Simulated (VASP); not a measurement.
**DyTe: single point with PBEsol+U**

Crystal: DyTe.

```
Dy Te
1.0
     3.69341    0.00000    0.00000
     0.00000    3.69341    0.00000
     0.00000    0.00000    3.69341
Dy Te
1 1
Cartesian
  0.0000 0.0000 0.0000
  1.8467 1.8467 1.8467
```

The cell comes from a database or a generator and needn't be the stable form of this composition.

```yaml
Program: VASP 6.6.1
Task: single point
Functional: PBEsol
Potentials_or_basis: VASP PAW PBE potentials, release 64 (Dy, Te)
Cutoff: 520 eV
k_mesh: 5 × 5 × 5
Occupations: gaussian, width 0.05 eV
Spin: no spin polarisation
Hubbard_terms: Dy f U = 7 eV
Further_INCAR_settings: ALGO = Normal; EDIFF = 1e-06
```

```json
{
  "Pressure": "8.0 GPa",
  "Band gap on the k mesh": "none (metal or under the smearing width)"
}
```

Levels at points of the mesh, in eV from the Fermi level:
```
           k point  band 10  band 11  band 12  band 13  band 14  band 15  band 16  band 17
(0.00, 0.00, 0.00)    -0.40    -0.40    -0.24    -0.24    -0.08    -0.08    -0.08     2.91
```

Eigenvalues of the final occupation matrices:
```csv
site,spin,trace,eigenvalues
site 1 f,1,4.85,0.01 0.63 0.63 0.63 0.98 0.98 0.98
site 1 f,2,4.85,0.01 0.63 0.63 0.63 0.98 0.98 0.98
```

Wall time 43 s on 1 thread of Intel(R) Xeon(R) Platinum 8259CL CPU @ 2.50GHz (Skylake/Cascade Lake), on a shared host, peak memory 0.17 GiB.

Caveat: the PAW data sets were made with another functional, which shifts forces and pressure a little; U without spin polarisation on a metal has little footing. Spin-orbit coupling is left out, which matters for the levels of Dy, Te.
